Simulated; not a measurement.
# TiP (zincblende): equation of state

The task here is to estimate one member of a computed series from the others.

Program: an electronic-structure code. Level of theory: DFT r²SCAN, scalar-relativistic, plane waves, PAW. These are calculated values, not measurements.

3 further runs of the same task are left out: 1 that didn't finish, 2 set aside as unsound or not needed.

**The structure to begin with**

The structure is cubic, space group F-43m (No. 216). Conventional cell: a = 5.537 Å, b = 5.537 Å, c = 5.537 Å, α = 90.00°, β = 90.00°, γ = 90.00°. Ti (site symmetry -43m) has 4 P at 2.40 Å as nearest neighbours. Around P (site symmetry -43m) lie 4 Ti at 2.40 Å.

Structure file:

```cif
data_structure
_symmetry_space_group_name_H-M 'P 1'
_symmetry_Int_Tables_number 1
_cell_length_a 3.9154
_cell_length_b 3.9154
_cell_length_c 3.9154
_cell_angle_alpha 60.000
_cell_angle_beta 60.000
_cell_angle_gamma 60.000
_cell_volume 42.44
loop_
_atom_site_label
_atom_site_type_symbol
_atom_site_fract_x
_atom_site_fract_y
_atom_site_fract_z
_atom_site_occupancy
Ti1 Ti 0.00000 0.00000 0.00000 1
P1 P 0.25000 0.25000 0.25000 1
```

An earlier run at r²SCAN left this cell at 21.222 Å³/atom and 0.00 GPa (10×10×10 mesh).

Volume factors to run: 0.980, 1.020, 0.960, 1.040, 1.070.

Set-up of the first run:

input.yaml reads:

```yaml
crystal:
  lattice:
    - [0.0, 2.7500112965, 2.7500112965]
    - [2.7500112965, 0.0, 2.7500112965]
    - [2.7500112965, 2.7500112965, 0.0]
  atoms:
    - { symbol: Ti, position: [0.0, 0.0, 0.0] }
    - { symbol: P, position: [0.25, 0.25, 0.25] }
basis:
  ecutwfc: 500
  ecutrho_ratio: 4
kpoints:
  mp_grid: { grid: [10, 10, 10] }
hamiltonian:
  xc: r2scan
scf:
  occupations: { method: gaussian, width: 0.05 }
output:
  forces: true
  stress: true
  eigenvalues: true
```

The run is started by

```bash
dft run input.yaml --threads 2 --pin off --max-ram 2662MiB --backend cpu --events-out ev --progress --plain --runs-dir out
```

Steps of the session up to this table: Scaling the volume by 0.980; At 1.020 of the relaxed volume; Volume × 0.960; At 1.040 of the relaxed volume; Scaling the volume by 1.070.

One table of the session follows, with a row left open; its other results are not shown here.

It belongs to the step «Energy and pressure against volume». 

```
volume (Å³/atom)  energy (meV/atom)  pressure (GPa)
          20.373              10.49            4.09
          20.797               2.54            1.95
          21.222               0.00            0.00
          21.646               2.38           -1.77
          22.070                  ?               ?
          22.707              26.94           -5.50
```

**Question.** Estimate the row for volume (Å³/atom) = 22.070.

Worked estimate for «energy (meV/atom)». A straight line through the neighbours (21.646, 2.38) and (22.707, 26.94) gives 2.38 + (26.94 − 2.38) × (22.070 − 21.646) / (22.707 − 21.646) = 12.19; a parabola fitted to 3 rows on both sides gives 9.01.

As computed: energy (meV/atom): 9.21; pressure (GPa): -3.37. In «energy (meV/atom)» the line misses by +2.98 and the parabola by -0.20.

Timing: 6 of the runs behind this (r2SCAN single point; inputs of 2 atoms) took 3.3 to 24 s of wall time each (median 3.8 s), on 2 threads of Arm Neoverse V1. The hosts were shared, and the program was a development build.
